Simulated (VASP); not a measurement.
Write the native input for VASP 6.6.1 that does the following.

- Task: single point
- Functional: PBE
- Dispersion: D3(BJ)
- Potentials or basis: VASP PAW PBE potentials, release 64 (Zr_sv, S)
- Cutoff: 520 eV
- k mesh: 9 × 9 × 1
- Occupations: gaussian, width 0.05 eV
- Spin: no spin polarisation
- Dipole correction: yes
- Further INCAR settings: ALGO = Fast; EDIFF = 1e-07; NBANDS = 33

The structure of ZrS2 lies in POSCAR:

```
ZrS2
1.0
    3.6492441831      0.0000000000      0.0000000000
   -1.8246220916      3.1603381672      0.0000000000
    0.0000000000      0.0000000000     23.3346168787
Zr S
2 4
Direct
    0.0000000000      0.0000000000      0.2553568482
    0.0000000000      0.5000000000      0.5363688945
    0.3333333333      0.6666666667      0.3178671618
    0.6666666667      0.3333333333      0.1928465345
    0.3333333333      1.1666666667      0.5988792081
    0.6666666667      0.8333333333      0.4738585809
```

The cell was built by a generator and needn't be a form met in nature.

The cell isn't the ideal one: upper layer slid by (2/6, 1/6) of the cell.

One way to write it, as run:

INCAR

```
SYSTEM = ZrS2
PREC = Accurate ; ENCUT = 520
EDIFF = 1E-7 ; ISMEAR = 0
SIGMA = 0.05 ; LREAL = .FALSE.
LASPH = .TRUE. ; NELM = 100
ALGO = Fast ; ISIF = 2
LWAVE = .FALSE. ; LCHARG = .FALSE.
LDIPOL = .TRUE. ; IDIPOL = 3
DIPOL = 0.5 0.5 0.396 ; GGA = PE
IVDW = 12 ; NBANDS = 33
```

KPOINTS

```
Automatic mesh
0
G
  9 9 1
  0 0 0
```

Potentials or basis: VASP PAW PBE potentials, release 64 (Zr_sv, S).

The run is started by

```bash
$ cat potpaw_PBE.64/Zr_sv/POTCAR potpaw_PBE.64/S/POTCAR > POTCAR
$ mpirun -np 1 vasp_std > vasp.out
```

Results of the run:

```yaml
Largest_force: 0.050 eV/Å
Band_gap_on_the_k_mesh: 1.04 eV, indirect (least direct gap 1.68 eV)
Dispersion_energy_per_atom: -0.277 eV
```

Run time: 8.5 min on 1 thread of Intel(R) Xeon(R) Platinum 8488C (Sapphire Rapids), on a shared host, peak memory 0.48 GiB.
